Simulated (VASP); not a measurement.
# Si8H in VASP: work function with PBE

Aim: the work function of Si8H with PBE.

Everything below comes from runs of VASP 6.6.1. Logs are shortened: lines on timing, memory, paths and dates and some standing lists are left out, and cuts for length are marked.

### Step 1. The structure

The cell holds a slab with vacuum, 9 atoms: a = 3.867 Å, b = 3.867 Å, c = 29.975 Å, α = 90.00°, β = 90.00°, γ = 120.00°.

The cell was built by a generator and needn't be a form met in nature.

### Step 2. Work function, PBE

The input, INCAR:

```
SYSTEM = Si8H
PREC = Accurate
ENCUT = 520
EDIFF = 1E-7
ISMEAR = 0
SIGMA = 0.05
LREAL = .False.
LASPH = .True.
NELM = 100
ALGO = Normal
ISIF = 2
LWAVE = .False.
LCHARG = .True.
LDIPOL = .True.
IDIPOL = 3
DIPOL = 0.5 0.5 0.500
GGA = PE
LVHAR = .True.
LVACPOTAV = .True.
KPAR = 2
```

The input, KPOINTS:

```
regular mesh
0
Gamma
  10 10 1
  0 0 0
```

The input, POSCAR:

```
Si8H                                    
1.0
    3.8668983000      0.0000000000      0.0000000000
   -1.9334491000      3.3488322000      0.0000000000
    0.0000000000      0.0000000000     29.9752887400
  Si              H             
     8     1
Direct
     0.0000000000000000    0.0000000000000000    0.3552383158943244
     0.6666669999999968    0.3333330000000032    0.3806230046907166
     0.6666669999999968    0.3333330000000032    0.4595153124260669
     0.3333330000000032    0.6666669999999968    0.4858254766969106
     0.3333330000000032    0.6666669999999968    0.5650347947503476
     0.0000000000000000    0.0000000000000000    0.5908712037221142
     0.0000000000000000    0.0000000000000000    0.6704815479380403
     0.6666669999999968    0.3333330000000032    0.6913428622110909
     0.0000000000000000    0.0000000000000000    0.3050574316703858
```

Potentials or basis: VASP PAW PBE potentials, release 64 (Si, H).

On the command line:

```
$ cat potpaw_PBE.64/Si/POTCAR potpaw_PBE.64/H/POTCAR > POTCAR
$ mpirun -np 2 vasp_std > vasp.out
```

OUTCAR:

```text
SYSTEM = Si8H
   PREC = Accurate
   ENCUT = 520
   EDIFF = 1E-7
   ISMEAR = 0
   LREAL = .False.
   LASPH = .True.
   NELM = 100
   ISIF = 2
   GGA = PE

 ion  position               nearest neighbor table
   1  0.000  0.000  0.355-   9 1.50   2 2.36   2 2.36   2 2.36
   2  0.667  0.333  0.381-   1 2.36   1 2.36   1 2.36   3 2.36
   3  0.667  0.333  0.460-   2 2.36   4 2.37   4 2.37   4 2.37
   4  0.333  0.667  0.486-   3 2.37   3 2.37   3 2.37   5 2.37
   5  0.333  0.667  0.565-   6 2.36   6 2.36   6 2.36   4 2.37
   6  0.000  0.000  0.591-   5 2.36   5 2.36   5 2.36   7 2.39
   7  0.000  0.000  0.670-   8 2.32   8 2.32   8 2.32   6 2.39
   8  0.667  0.333  0.691-   7 2.32   7 2.32   7 2.32
   9  0.000  0.000  0.305-   1 1.50

  LATTYP: Found a hexagonal cell.
 ALAT       =     3.8668983000
 C/A-ratio  =     7.7517654757

  Lattice vectors:

 A1 = (   3.8668983000,   0.0000000000,   0.0000000000)
 A2 = (  -1.9334491000,   3.3488322000,   0.0000000000)
 A3 = (   0.0000000000,   0.0000000000,  29.9752887400)

Analysis of symmetry for initial positions (statically):
=====================================================================
 Subroutine PRICEL returns:
 Original cell was already a primitive cell.

 Routine SETGRP: Setting up the symmetry group for a
 hexagonal supercell.

 Subroutine GETGRP returns: Found  6 space group operations
 (whereof  6 operations were pure point group operations)
 out of a pool of 24 trial point group operations.

The static configuration has the point symmetry C_3v.

Analysis of symmetry for dynamics (positions and initial velocities):
=====================================================================
 Subroutine PRICEL returns:
 Original cell was already a primitive cell.

 Routine SETGRP: Setting up the symmetry group for a
 hexagonal supercell.

 Subroutine GETGRP returns: Found  6 space group operations
 (whereof  6 operations were pure point group operations)
 out of a pool of 24 trial point group operations.

The dynamic configuration has the point symmetry C_3v.

 Subroutine INISYM returns: Found  6 space group operations
 (whereof  6 operations are pure point group operations),
 and found     1 'primitive' translations

----------------------------------------------------------------------------------------

                                     Primitive cell

  volume of cell :     388.1678

  direct lattice vectors                    reciprocal lattice vectors
     3.866898300  0.000000000  0.000000000     0.258605198  0.149305775  0.000000000
    -1.933449100  3.348832200  0.000000000     0.000000000  0.298611558  0.000000000
     0.000000000  0.000000000 29.975288740     0.000000000  0.000000000  0.033360813

  length of vectors
     3.866898300  3.866898308 29.975288740     0.298611558  0.298611558  0.033360813

  position of ions in fractional coordinates (direct lattice)
     0.000000000  0.000000000  0.355238316
     0.666667000  0.333333000  0.380623005
     0.666667000  0.333333000  0.459515312
     0.333333000  0.666667000  0.485825477
     0.333333000  0.666667000  0.565034795
     0.000000000  0.000000000  0.590871204
     0.000000000  0.000000000  0.670481548
     0.666667000  0.333333000  0.691342862
     0.000000000  0.000000000  0.305057432

  ion indices of the primitive-cell ions
   primitive index   ion index
                 1           1
                 2           2
                 3           3
                 4           4
                 5           5
                 6           6
                 7           7
                 8           8
                 9           9

----------------------------------------------------------------------------------------

 KPOINTS: regular mesh

Automatic generation of k-mesh.
 Grid dimensions read from file:
 generate k-points for:   10   10    1

 Generating k-lattice:

  Cartesian coordinates                     Fractional coordinates (reciprocal lattice)
     0.025860520  0.014930578  0.000000000     0.100000000  0.000000000  0.000000000
     0.000000000  0.029861156  0.000000000     0.000000000  0.100000000  0.000000000
     0.000000000  0.000000000  0.033360813     0.000000000  0.000000000  1.000000000

  Length of vectors
     0.029861156  0.029861156  0.033360813

  Shift w.r.t. Gamma in fractional coordinates (k-lattice)
     0.000000000  0.000000000  0.000000000

 Subroutine IBZKPT returns following result:
 ===========================================

 Found     14 irreducible k-points:

 Following reciprocal coordinates:
            Coordinates               Weight
  0.000000  0.000000  0.000000      1.000000
  0.100000  0.000000  0.000000      6.000000
  0.200000  0.000000  0.000000      6.000000
  0.300000 -0.000000  0.000000      6.000000
  0.400000  0.000000  0.000000      6.000000
  0.500000 -0.000000  0.000000      3.000000
  0.100000  0.100000  0.000000      6.000000
  0.200000  0.100000  0.000000     12.000000
  0.300000  0.100000  0.000000     12.000000
  0.400000  0.100000  0.000000     12.000000
  0.200000  0.200000  0.000000      6.000000
  0.300000  0.200000  0.000000     12.000000
  0.400000  0.200000  0.000000      6.000000
  0.300000  0.300000  0.000000      6.000000
   k-points           NKPTS =     14   k-points in BZ     NKDIM =     14   number of bands    NBANDS=     21
   number of dos      NEDOS =    301   number of ions     NIONS =      9
   total plane-waves  NPLWV = 201600
   dimension x,y,z NGX =    30 NGY =   30 NGZ =  224
   dimension x,y,z NGXF=    60 NGYF=   60 NGZF=  448
   ions per type =               8   1
   NGX,Y,Z   is equivalent  to a cutoff of  12.90, 12.90, 12.42 a.u.
   NGXF,Y,Z  is equivalent  to a cutoff of  25.80, 25.80, 24.85 a.u.
 SYSTEM =  Si8H
   PREC   = accura    normal or accurate (medium, high low for compatibility)
   ISTART =      0    job   : 0-new  1-cont  2-samecut
   ICHARG =      2    charge: 1-file 2-atom 10-const
   ISPIN  =      1    spin polarized calculation?
   LNONCOLLINEAR =      F non collinear calculations
   LSORBIT =      F    spin-orbit coupling
   LASPH  =      T    aspherical Exc in radial PAW
   ENCUT  =  520.0 eV  38.22 Ry    6.18 a.u.   7.19  7.19 55.73*2*pi/ulx,y,z
   NELM   =    100;   NELMIN=  2; NELMDL= -5     # of ELM steps
   EDIFF  = 0.1E-06   stopping-criterion for ELM
   LREAL  =      F    real-space projection
   EDIFFG = 0.1E-05   stopping-criterion for IOM
   NSW    =      0    number of steps for IOM
   IBRION =     -1    ionic relax: 0-MD 1-quasi-New 2-CG
   NFREE  =      0    steps in history (QN), initial steepest desc. (CG)
   ISIF   =      2    stress and relaxation
   ISYM   =      2    0-nonsym 1-usesym 2-fastsym
   POTIM  = 0.5000    time-step for ionic-motion
   TEBEG  =    0.0;   TEEND  =   0.0 temperature during run
   PSTRESS=    0.0 pullay stress
   NELECT =      33.0000    total number of electrons
   NUPDOWN=      -1.0000    fix difference up-down
   EMIN   =  10.00;   EMAX   =-10.00  energy-range for DOS
   EFERMI =   0.00;   METHOD = LEGACY
   ISMEAR =     0;   SIGMA  =   0.05  broadening in eV -4-tet -1-fermi 0-gaus
   EFERMI_NEDOS =   21; number of points for ismear=-14 and -15
   IALGO  =     38    algorithm
   IMIX   =      4    mixing-type and parameters
     AMIX     =   0.40;   BMIX     =  1.00
     AMIX_MAG =   1.60;   BMIX_MAG =  1.00
  volume/ion in A,a.u.               =      43.13       291.05
  Fermi-wavevector in a.u.,A,eV,Ry     =   0.719846  1.360312  7.050245  0.518178
  Thomas-Fermi vector in A             =   1.809146
   LORBIT       =      0    0 simple, 1 ext, 2 COOP (PROOUT), +10 PAW based schemes
   GGA     = PE    functional components
   LHFCALC =     F    Hartree Fock is set to
   AEXX    =    0.0000 exact exchange contribution
   IVDW    =     0    specifies the selected vdW correction
   LEPSILON=     F    determine dielectric tensor
   LRPA    =     F    only Hartree local field effects (RPA)
 non-spin polarized calculation
 Gauss-broadening in eV      SIGMA  =   0.05
  energy-cutoff  :      520.00
  volume of cell :      388.17
 maximum number of plane-waves:     10502
 NGX is ok and might be reduce to    30
   NGX = 15   NGY = 15   NGZ =111

 dipolmoment           0.000000      0.000000     -0.051780 electrons x Angstroem

 number of electron      33.0000003 magnetization

 dipolmoment           0.000000      0.000000      0.016234 electrons x Angstroem

 Free energy of the ion-electron system (eV)
  ---------------------------------------------------
  ext. energy  EPLUGINS =         0.00000000
  ---------------------------------------------------
  free energy    TOTEN  =       -45.42145487 eV

  energy without entropy =      -45.41621719  energy(sigma->0) =      -45.41883603

 E-fermi :  -0.0963     XC(G=0):  -4.4775

 val. band max:       -0.1537803487   @ k =   0.3000   0.2000   0.0000
 cond. band min:      -0.0924378876   @ k =   0.3000  -0.0000   0.0000
 fundamental gap:      0.0613424611
 Fermi energy:        -0.0962937734

 k-point     1 :       0.0000    0.0000    0.0000
  band No.  band energies     occupation
      1     -12.0357      2.00000
      2     -11.6107      2.00000
      3     -10.9274      2.00000
      4     -10.1872      2.00000
      5      -6.8467      2.00000
      6      -5.5812      2.00000
[... 13 lines left out ...]
     20       1.8710      0.00000
     21       2.3967      0.00000

 k-point     2 :       0.1000    0.0000    0.0000
  band No.  band energies     occupation
      1     -11.9216      2.00000
      2     -11.4974      2.00000
      3     -10.8152      2.00000
      4     -10.0740      2.00000
      5      -6.8006      2.00000
      6      -5.5479      2.00000
[... 13 lines left out ...]
     20       2.1768      0.00000
     21       2.4406      0.00000
[... 247 lines left out ...]
      5      -7.7565      2.00000
      6      -7.1175      2.00000
[... 13 lines left out ...]
     20       2.5292      0.00000
     21       2.8878      0.00000

 k-point    14 :       0.3000    0.3000    0.0000
  band No.  band energies     occupation
      1      -9.3468      2.00000
      2      -9.1028      2.00000
      3      -8.7750      2.00000
      4      -8.3438      2.00000
      5      -7.7030      2.00000
      6      -7.2315      2.00000
[... 13 lines left out ...]
     20       2.4234      0.00000
     21       3.3912      0.00000

------------------------ aborting loop because EDIFF is reached ----------------------------------------

  FORCE on cell =-STRESS in cart. coord.  units (eV):
  Direction    XX          YY          ZZ          XY          YZ          ZX
  --------------------------------------------------------------------------------------
  -------------------------------------------------------------------------------------
  Total        0.6276769      0.6276769     -0.0239271      0.0000000      0.0000000     -0.0000000
  in kB        2.5907602      2.5907602     -0.0987598      0.0000000      0.0000000     -0.0000000
  external PRESSURE =       1.6942535 kB  Pullay stress =       0.0000000 kB

 VOLUME and BASIS-vectors are now :
 -----------------------------------------------------------------------------
  energy-cutoff  :      520.00
  volume of cell :      388.17
      direct lattice vectors                 reciprocal lattice vectors
     3.866898300  0.000000000  0.000000000     0.258605198  0.149305775  0.000000000
    -1.933449100  3.348832200  0.000000000     0.000000000  0.298611558  0.000000000
     0.000000000  0.000000000 29.975288740     0.000000000  0.000000000  0.033360813

 POSITION                                       TOTAL-FORCE (eV/Angst)
 -----------------------------------------------------------------------------------
      0.00000      0.00000     10.64837         0.000000      0.000000     -0.001028
      1.93345      1.11628     11.40928         0.000000      0.000000      0.001602
      1.93345      1.11628     13.77410        -0.000000      0.000000     -0.000566
     -0.00000      2.23256     14.56276         0.000000     -0.000000     -0.001828
     -0.00000      2.23256     16.93708        -0.000000     -0.000000      0.001741
      0.00000      0.00000     17.71153         0.000000     -0.000000     -0.000461
      0.00000      0.00000     20.09788        -0.000000      0.000000     -0.001805
      1.93345      1.11628     20.72320        -0.000000      0.000000      0.002171
      0.00000      0.00000      9.14418         0.000000      0.000000      0.000174
 -----------------------------------------------------------------------------------
    total drift:                               -0.000068      0.000039     -0.000077

  FREE ENERGIE OF THE ION-ELECTRON SYSTEM (eV)
  ---------------------------------------------------
  free  energy   TOTEN  =       -45.4214548738 eV

  energy  without entropy=      -45.4162171857  energy(sigma->0) =      -45.41883603

 vacuum level on the upper side and lower side of the slab         4.499         4.272
```

Run time: 1.8 min. Hardware: 2 MPI ranks of Intel Xeon 6975P-C (Granite Rapids), shared host; peak memory 0.5 GiB.

Results:

| Quantity | Value |
| --- | --- |
| Free energy | -45.4215 eV |
| Band gap on the k mesh | none (metal or under the smearing width) |
| Work function of the upper face | 4.60 eV |
| Work function of the lower face | 4.37 eV |

Forces on the atoms (eV/Å):
```
Si   0.000  0.000 -0.001
Si   0.000  0.000  0.002
Si   0.000  0.000 -0.001
Si   0.000  0.000 -0.002
Si   0.000  0.000  0.002
Si   0.000  0.000  0.000
Si   0.000  0.000 -0.002
Si   0.000  0.000  0.002
H    0.000  0.000  0.000
```
